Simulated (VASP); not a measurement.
Wanted: the native input for a VASP 6.6.1 run.

| Quantity | Value |
| --- | --- |
| Task | band structure |
| Functional | PBEsol |
| Potentials or basis | VASP PAW PBE potentials, release 64 (Ga_d, N, As) |
| Cutoff | 520 eV |
| k mesh | 8 × 8 × 8 |
| Occupations | gaussian, width 0.02 eV |
| Spin | no spin polarisation |
| Further INCAR settings | ALGO = Fast; EDIFF = 1e-06 |

The structure of Ga2AsN lies in POSCAR:

```
Ga2AsN
1.0
    0.0000000000     -2.5642958300     -2.5642958300
   -2.5642958300      0.0000000000     -2.5642958300
    2.5642958300      2.5642958300     -5.1285916600
Ga N As
2 1 1
Direct
    0.5000000000      0.5000000000      0.5000000000
    0.0000000000      0.0000000000      0.0000000000
    0.8750000000      0.8750000000      0.3750000000
    0.3750000000      0.3750000000      0.8750000000
```

The cell comes from a database or a generator and needn't be the stable form of this composition.

One way to write it, as run:

INCAR

```
SYSTEM = Ga2AsN
PREC     = Accurate       ! precision mode
ENCUT    = 520            ! plane-wave cutoff, eV
EDIFF    = 1E-6           ! SCF threshold, eV
ISMEAR   = 0              ! smearing method
SIGMA    = 0.02           ! smearing width, eV
LREAL    = .FALSE.        ! projectors in reciprocal space
LASPH    = .TRUE.         ! aspherical terms in the spheres
NELM     = 100            ! most SCF steps
ALGO     = Fast           ! electronic algorithm
ISIF     = 2              ! what is computed and relaxed
LWAVE    = .FALSE.        ! write WAVECAR
LCHARG   = .FALSE.        ! write CHGCAR
GGA      = PS             ! functional
```

KPOINTS

```
regular mesh
0
G
  8 8 8
  0 0 0
```

KPOINTS_OPT

```
path GLB1,BZGX,QFP1Z,LP
10
line-mode
reciprocal
 0.0000000000  0.0000000000  0.0000000000  G
 0.0000000000 -0.5000000000  0.0000000000  L

 0.0000000000 -0.5000000000  0.0000000000  L
 0.3750000000 -0.3125000000  0.1875000000  B1

 0.3125000000 -0.3125000000  0.5000000000  B
 0.0000000000  0.0000000000  0.5000000000  Z

 0.0000000000  0.0000000000  0.5000000000  Z
 0.0000000000  0.0000000000  0.0000000000  G

 0.0000000000  0.0000000000  0.0000000000  G
 0.3437500000 -0.3437500000  0.0000000000  X

 0.3437500000 -0.3125000000  0.3437500000  Q
 0.5000000000  0.0000000000  0.5000000000  F

 0.5000000000  0.0000000000  0.5000000000  F
 0.4687500000  0.0000000000  0.6562500000  P1

 0.4687500000  0.0000000000  0.6562500000  P1
 0.0000000000  0.0000000000  0.5000000000  Z

 0.0000000000 -0.5000000000  0.0000000000  L
 0.0000000000 -0.4687500000  0.3437500000  P
```

Potentials or basis: VASP PAW PBE potentials, release 64 (Ga_d, N, As).

Launch:

```console
$ cat potpaw_PBE.64/Ga_d/POTCAR potpaw_PBE.64/N/POTCAR potpaw_PBE.64/As/POTCAR > POTCAR
$ mpirun -np 1 vasp_std > vasp.out
```

Results of the run:

```
Pressure                : 4.6 GPa
Largest force           : 4.293 eV/Å
Band gap along the path : none (metal or under the smearing width)
```

Caveat: the PAW data sets were made with another functional, which shifts forces and pressure a little.

Wall time 2.8 min on 1 thread of Intel(R) Xeon(R) Platinum 8488C (Sapphire Rapids), with other jobs on the host, peak memory 0.3 GiB.
